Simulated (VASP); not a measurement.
Here is a VASP 6.6.1 calculation.

The input INCAR:

```
SYSTEM = CaO
PREC = Accurate
ENCUT = 520
EDIFF = 1E-6
ISMEAR = 0
SIGMA = 0.03
LREAL = .False.
LASPH = .True.
NELM = 120
ALGO = Normal
ISIF = 2
LWAVE = .False.
LCHARG = .False.
LDIPOL = .True.
IDIPOL = 3
DIPOL = 0.5 0.5 0.500
GGA = PE
IBRION = 2
NSW = 90
EDIFFG = -0.01
KPAR = 4
```

KPOINTS

```
regular mesh
0
Gamma
  8 5 1
  0 0 0
```

POSCAR

```
CaO
1.0
    3.4209260200      0.0000000000      0.0000000000
    0.0000000000      4.8379200000      0.0000000000
    0.0000000000      0.0000000000     28.8418107500
Ca O
5 5
Direct
    0.0000000000      0.0000000000      0.3813907600
    0.5000000000      0.5000000000      0.4406962600
    0.0000000000      0.0000000000      0.5000017500
    0.5000000000      0.5000000000      0.5593072500
    0.0000000000      0.0000000000      0.6186092400
    0.0000000000      0.5000000000      0.3813907600
    0.5000000000      0.0000000000      0.4406962600
    0.0000000000      0.5000000000      0.5000017500
    0.5000000000      0.0000000000      0.5593072500
    0.0000000000      0.5000000000      0.6186092400
```

Potentials or basis: VASP PAW PBE potentials, release 64 (Ca_sv, O).

The run is started by

```bash
$ cat potpaw_PBE.64/Ca_sv/POTCAR potpaw_PBE.64/O/POTCAR > POTCAR
$ mpirun -np 4 vasp_std > vasp.out
```

Problem. What does it give for the band gap on the k mesh?

Solution. 1.99 eV, direct.

Problem. Estimate the energy gained by relaxing.

Solution. 29.2 meV/atom.

The path:
| step | energy change (eV) | largest force (eV/Å) | pressure (GPa) |
| --- | --- | --- | --- |
| 1 | 0.0000 | 0.9159 | -1.41 |
| 2 | -0.1772 | 0.4834 | -1.18 |
| 3 | -0.2751 | 0.2711 | -0.68 |
| 4 | -0.2751 | 0.2462 | -0.70 |
| 5 | -0.2834 | 0.1520 | -0.63 |
| 6 | -0.2838 | 0.1664 | -0.62 |
| 7 | -0.2877 | 0.0830 | -0.58 |
| 8 | -0.2889 | 0.0891 | -0.53 |
| 9 | -0.2891 | 0.0697 | -0.55 |
| 10 | -0.2904 | 0.0552 | -0.52 |
| 11 | -0.2920 | 0.0188 | -0.45 |
| 12 | -0.2920 | 0.0170 | -0.44 |
| 13 | -0.2921 | 0.0098 | -0.42 |

Cost: the PBE relaxation behind this (10 atoms in its input) took 17 min of wall time on 4 MPI ranks of Intel Xeon Platinum 8488C (Sapphire Rapids). The host was shared with other jobs, which can slow a run.
